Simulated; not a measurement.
Computed with DFT PBE, scalar-relativistic, plane waves, PAW. All cells share a 420 eV cutoff and Γ-centred k meshes spaced at most about 0.3 Å⁻¹ (about 0.25 or finer for metals, 2π included). No spin polarisation.

These are static total energies at zero pressure.

Two relaxed structures of B₃Pd:

1. Space group Immm (No. 71), orthorhombic, a = 2.924 Å, b = 4.782 Å, c = 8.635 Å. Around B on a site of symmetry m2m lie 3 B at 1.59–1.67 Å and 2 Pd at 2.16 Å; B on a site of symmetry mmm has 4 B at 1.67 Å and 2 Pd at 2.39 Å; Pd has 4 B at 2.16 Å and 2 B at 2.39 Å.

2. Space group P-6m2 (No. 187), hexagonal, a = 2.898 Å, c = 4.805 Å. B on a site of symmetry 3m is surrounded by 1 B at 1.55 Å, 3 B at 1.84 Å and 3 Pd at 2.33 Å; B on a site of symmetry -6m2 is surrounded by 6 B at 1.84 Å; Pd has 6 B at 2.33 Å.

Problem. Which form is favoured at zero pressure, and by what margin per atom?

Solution. Cell 2 is lower, by 38 meV/atom. Cell 1 has space group Immm (No. 71), 15.1 Å³/atom and no gap on its mesh; cell 2 has space group P-6m2 (No. 187), 8.7 Å³/atom and no gap. Counting B atoms around Pd (those within 1.25 times the shortest such distance or 1.15 times the sum of covalent radii, 1.27 where that leaves under three; a plus sign parts nearer from farther groups), cell 1 has Pd 4+2 and cell 2 has Pd 6. Cell 1 holds B–B chains (shortest 1.59 Å); cell 2 holds B–B nets (shortest 1.55 Å). Even the lower one lies +0.25 eV/atom against the reference forms of the elements (uncorrected), so neither is stable at this level. Both come from invented guesses. The lowest form computed isn't among them: it has space group P-3m1 (No. 164), 8.5 Å³/atom and lies 75 meV/atom below the best shown.

Weakly bound directions are ill-defined at this level, which has no dispersion term (Immm), and this can change margins and order among such cells. Cells relaxed within their symmetry can be saddle points. Some structure types and database cells were kept out of the candidates from the start, so a known form may be missing.
